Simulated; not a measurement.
# Core-level photoemission in TlF

Cell: an entry of the Crystallography Open Database (COD), ions relaxed with PBE at fixed cell, repeated to a supercell; a hole's nearest image is 7.6 Å away.

Space group Fmmm (No. 69); a = 5.1800, b = 5.4950, c = 6.0800 Å.

| site | Wyckoff | site symmetry | x | y | z |
| --- | --- | --- | --- | --- | --- |
| Tl1 | 4a | mmm | 0.0000 | 0.0000 | 0.0000 |
| F9 | 4b | mmm | 0.5000 | 0.5000 | 0.5000 |

One atom of each set is listed; the run and its k-mesh use a cell of 16 atoms with edges of 8.20, 7.99, 7.55 Å.

Computed with an electronic-structure code: DFT, PBE, plane waves and PAW, scalar-relativistic, 420 eV cutoff, Γ-centred 3×3×3 k-points, fixed occupations.

Each value is a total-energy difference between the cell with one core hole and the ground state (ΔSCF), counted from the top of the valence band. The cell with the hole is spin-polarised, as the shell with the hole is left with one unpaired spin. The periodic images are corrected with the calculated ε∞ = 4.83, 4.46, 4.01.

**Question.** What binding energies does the calculation give for Tl 4f, F 1s?

**Answer.** 

| line | atom | first shell | E_B (eV) | j = l + ½ / j = l − ½ (eV) |
| --- | --- | --- | --- | --- |
| Tl 4f | 1 | 6 F at 2.59–3.04 Å | 118.1 | 116.2 / 120.6 |
| F 1s | 9 | 6 Tl at 2.59–3.04 Å | 680.7 | – |

For p, d and f shells E_B is the weighted mean of the two lines, whose splitting comes from the free atom's Dirac orbitals.

The program doubts some values: the potential far from the hole hasn't levelled off. Absolute PBE values can be off by an eV or more, and the 3d and 4f lines of heavy atoms by several eV. Multiplets, satellites and widths aren't calculated.

The run took 2.3 min of wall time (2.3 min of CPU time) and 0.97 GiB at its peak, on 1 thread of Arm Neoverse V1 (aarch64; 8 cores open to the job, memory cap 3.0 GiB, no GPU), a shared host with a load of 0.5 a core.
